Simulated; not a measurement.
Molecular dynamics on a 2×2×1 supercell (16 atoms) of Cd2SO (ordering on zincblende), relaxed with r2SCAN. Forces come from PBEsol in a plane-wave code: a Langevin thermostat at fixed volume, 200 K, steps of 2 fs. Spin polarisation is off, nuclei are classical, and the run is far too short for thermal averages. The structure comes from a prototype and may be hypothetical.

```yaml
crystal:
  lattice:
    - [7.8379408658, 0.0, 0.0]
    - [0.0, 7.8379408658, 0.0]
    - [0.0, 0.0, 5.2880413237]
  atoms:
    - { symbol: O, position: [0.0, 0.0, 0.0] }
    - { symbol: Cd, position: [0.0, 0.25, 0.7968472739] }
    - { symbol: S, position: [0.25, 0.25, 0.5] }
    - { symbol: Cd, position: [0.25, 0.0, 0.2031527261] }
    - { symbol: O, position: [0.0, 0.5, 0.0] }
    - { symbol: Cd, position: [0.0, 0.75, 0.7968472739] }
    - { symbol: S, position: [0.25, 0.75, 0.5] }
    - { symbol: Cd, position: [0.25, 0.5, 0.2031527261] }
    - { symbol: O, position: [0.5, 0.0, 0.0] }
    - { symbol: Cd, position: [0.5, 0.25, 0.7968472739] }
    - { symbol: S, position: [0.75, 0.25, 0.5] }
    - { symbol: Cd, position: [0.75, 0.0, 0.2031527261] }
    - { symbol: O, position: [0.5, 0.5, 0.0] }
    - { symbol: Cd, position: [0.5, 0.75, 0.7968472739] }
    - { symbol: S, position: [0.75, 0.75, 0.5] }
    - { symbol: Cd, position: [0.75, 0.5, 0.2031527261] }
kpoints:
  mp_grid: { grid: [2, 2, 4] }
hamiltonian:
  xc: pbesol
scf:
  occupations: { method: fermi_dirac, width: 0.02 }
md:
  ensemble: nvt_langevin
  temperature: 200
  timestep: 2.0
  n_steps: 40
  initial_velocities: maxwell_boltzmann
  seed: 9397
```

Command: `dft run input.yaml --threads 4 --pin off --max-ram 3686MiB --backend cpu --events-out ev --progress --plain --runs-dir out`.

Q: What wall time did it need on 4 threads of Arm Neoverse V2 (shared host), load about 0.3 per core, and what peak of host memory did it reach?

A: About 4 min, with a peak of 1.4 GiB.

```tsv
step	t (fs)	T (K)	free energy F from step 0 (meV/atom)	kinetic energy (meV/atom)	largest force (eV/Å)
0	0	188	0.0	24.2	0.07
1	2	188	0.2	24.3	0.13
2	4	183	0.7	23.7	0.25
3	6	181	1.6	23.4	0.39
4	8	198	2.8	25.6	0.55
5	10	185	4.3	23.9	0.72
6	12	169	6.0	21.9	0.86
7	14	154	7.7	19.9	0.99
8	16	146	9.4	18.8	1.10
9	18	138	11.0	17.8	1.19
10	20	125	12.2	16.2	1.24
11	22	114	13.1	14.7	1.24
12	24	109	13.8	14.1	1.21
13	26	115	14.2	14.8	1.16
14	28	123	14.2	15.8	1.06
15	30	121	13.9	15.6	0.95
16	32	134	13.5	17.3	0.84
17	34	126	13.1	16.3	0.86
18	36	143	12.6	18.5	0.87
19	38	159	12.2	20.6	0.87
20	40	189	11.7	24.4	0.85
21	42	199	11.7	25.7	0.82
22	44	214	12.0	27.6	0.79
23	46	216	12.7	27.9	0.77
24	48	200	13.6	25.8	0.74
25	50	201	14.6	25.9	0.70
26	52	175	15.7	22.6	0.70
27	54	170	16.7	22.0	0.75
28	56	177	17.6	22.9	0.79
29	58	176	18.4	22.8	0.85
30	60	174	19.1	22.5	0.90
31	62	170	19.7	22.0	0.93
32	64	180	19.9	23.3	0.93
33	66	180	20.1	23.3	0.94
34	68	173	20.3	22.3	0.98
35	70	169	20.4	21.8	1.00
36	72	161	20.4	20.8	1.01
37	74	158	20.3	20.4	1.02
38	76	161	20.0	20.7	1.00
39	78	146	19.6	18.8	0.97
40	80	155	19.1	20.0	0.94
```

The temperature starts at 188 K, is lowest at step 12 (109 K, 24 fs) and ends at 155 K. The thermostat hasn't had time to restore it. The atoms start on their lattice sites with kinetic energy alone, so much of it first passes into potential energy. By the last step the atoms have moved 0.12 Å in the root mean square, the drift of the whole cell taken out, 0.21 Å at most.

Positions (Å) and forces (eV/Å) at step 40:
```
O    0.022   0.113   0.100    -0.316  -0.134  -0.264
Cd  -0.023   1.928   4.115     0.157   0.233  -0.031
S    2.021   1.828   2.618    -0.088   0.639   0.488
Cd   2.007  -0.072   1.046     0.072   0.231  -0.247
O   -0.071   3.982  -0.089     0.457  -0.333   0.287
Cd   0.035   5.996   4.305    -0.333   0.034   0.001
S    1.901   5.992   2.717     0.299  -0.847  -0.267
Cd   1.809   3.862   1.218     0.125   0.325  -0.127
O    3.917   0.076  -0.048     0.245  -0.444   0.274
Cd   3.988   2.029   4.309    -0.466   0.257  -0.253
S    5.804   2.064   2.611     0.267  -0.038   0.116
Cd   5.855   0.067   1.132    -0.028  -0.305   0.086
O    3.837   3.990   0.056    -0.101  -0.080   0.076
Cd   3.917   5.885   4.200     0.023   0.081  -0.061
S    5.923   5.899   2.710    -0.124   0.060  -0.382
Cd   5.873   3.957   0.982    -0.189   0.322   0.303
```
